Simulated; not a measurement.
An input:

```yaml
crystal:
  lattice:
    - [-1.8962639295, 1.8962639295, 1.8962639295]
    - [1.8962639295, -1.8962639295, 1.8962639295]
    - [1.8962639295, 1.8962639295, -1.8962639295]
  atoms:
    - { symbol: Sb, position: [0.0, 0.0, 0.0] }
hamiltonian:
  xc: pbe
  pseudopotentials:
    kind: paw
    paw:
      Sb: "pseudopotentials/Sb.paw"
basis:
  ecutwfc: 420
  fft_grid_basis: typed
kpoints:
  mp_grid: { grid: [19, 19, 19], shift: [0, 0, 0] }
magnetization:
  spin_polarized: false
scf:
  occupations: { method: fermi_dirac, width: 0.1 }
```

Terminal output

```
Engine: dft, x86_64-unknown-linux-gnu
Pseudopotentials: kind: paw
Pseudopotential: Sb, paw, valence charge 15, recommended cutoff 420 eV (normal) 
Functional definition: PBE
  parameter kappa = 0.804
  parameter beta = 0.06672455060314922
  exchange = pbe_x(kappa = kappa, mu = beta*pi^2/3)
  correlation = pbe_c(beta = beta)
Crystal: 1 atoms, lattice volume = 27.274 Å³
Basis set: ecut = 420 eV, 555 PW (Γ)
Bands: 12, of which v1, the nominal top of the filled ones, is band 8 counted from 1 (7 counted from 0)
Symmetry: 48 space group operations
Space group: Im-3m (ITA 229), of the structure as read, at distance tolerance 3.0e-5 Å
k-points: 220 of 6859
Non-local potential: Sb, projectors of the file, l = 0: 2, l = 1: 2, l = 2: 2, l = 3: 2
PAW form: soft (Blöchl's): semilocal exchange-correlation on the pseudo side does not see the compensation charge
PAW one-centre angular grid: Sb, 590 points (default); XC on 64 Gauss nodes
Initial density: superposition of atomic densities (neutral atoms: chi_scale 0, normalization atom), corrected by the library's trained network
Initial wavefunctions: pseudopotential atomic-orbital guess
Functional: x = pbe(κ = 0.804, μ = 0.2195149727645171), c = pbe(β = 0.06672455060314922)
SCF iter   1: F=—  HF=-6484.265680 eV  |F-HF|=—  |Δ(HF+E_count)|=         —  Δρ=7.75e-4  dr2=7.06e-5  ethr=1.77e-3  ⟨swp⟩=5.0  Hψ=15372  notcnv=0
SCF iter   2: F=—  HF=-6484.265189 eV  |F-HF|=—  |Δ(HF+E_count)|=   4.91e-4  Δρ=4.97e-4  dr2=3.41e-5  ethr=4.71e-7  ⟨swp⟩=2.6  Hψ=6290  notcnv=0
SCF iter   3: F=—  HF=-6484.265211 eV  |F-HF|=—  |Δ(HF+E_count)|=   2.19e-5  Δρ=3.30e-4  dr2=1.58e-5  ethr=2.27e-7  ⟨swp⟩=2.0  Hψ=3383  notcnv=0
SCF iter   4: F=—  HF=-6484.265235 eV  |F-HF|=—  |Δ(HF+E_count)|=   2.37e-5  Δρ=6.57e-5  dr2=5.55e-7  ethr=1.05e-7  ⟨swp⟩=2.3  Hψ=4130  notcnv=0
iter 5 did not close the SCF: its close was put off for the readings that it lacked (scf_convergence_deferred on its scf_iter line)
SCF iter   5: F=-6484.265234 eV  HF=-6484.265234 eV  |F-HF|=4.80e-9  |Δ(HF+E_count)|=   4.86e-7  Δρ=6.97e-6  dr2=1.05e-8  ethr=3.70e-9  ⟨swp⟩=2.0  Hψ=4267  notcnv=0
SCF iter   6: F=-6484.265234 eV  HF=-6484.265234 eV  |F-HF|=1.64e-9  |Δ(HF+E_count)|=   6.15e-9  Δρ=2.87e-6  dr2=1.90e-9  ethr=6.99e-11  ⟨swp⟩=1.0  Hψ=7923  notcnv=0
SCF 1 converged in 6 iterations: F = -6484.265234 eV  dr2 = 1.90e-9
SCF converged after 6 iterations
Free energy (F): -6484.265234 eV
Harris-Foulkes:  -6484.265234 eV  (|F-HF|=1.64e-9)
Internal energy: -6484.245258 eV  (E = F + TS)
E sigma→0 (E₀):  -6484.255246 eV
Entropy (-TS):   -0.019976 eV (-19.976 meV/atom)
Fermi energy:    11.394513 eV
--- Per-component energies (eV) ---
  E_band       = -147.225166
  E_kinetic    = 206.373612
  E_local      = -1443.420855  (includes V_loc(G=0)·N_el)
  E_nonlocal   = 361.496795
  E_hartree    = 658.735668
  E_xc         = -138.438446
  E_vxc        = -96.222681  (∫ρ·V_xc dr)
  E_paw        = -4574.510887  (= ΣΔE_a)
  E_vpaw       = -492.925325  (= ΣTr[D̂ρ^β])
  E_aug_tail   = -0.000001  (compensation charges beyond the density's cutoff)
  E_ewald      = -1554.481143
  E_smearing   = -0.019976  (= −TS)
  E_closure    = -0.000000  (closes the sum)
  Σ components = -6484.265234   (vs F -6484.265234, Δ=0.00e0)
```

The run behind this took 4 s (wall time) on one thread (processor not recorded). The program was a development build.
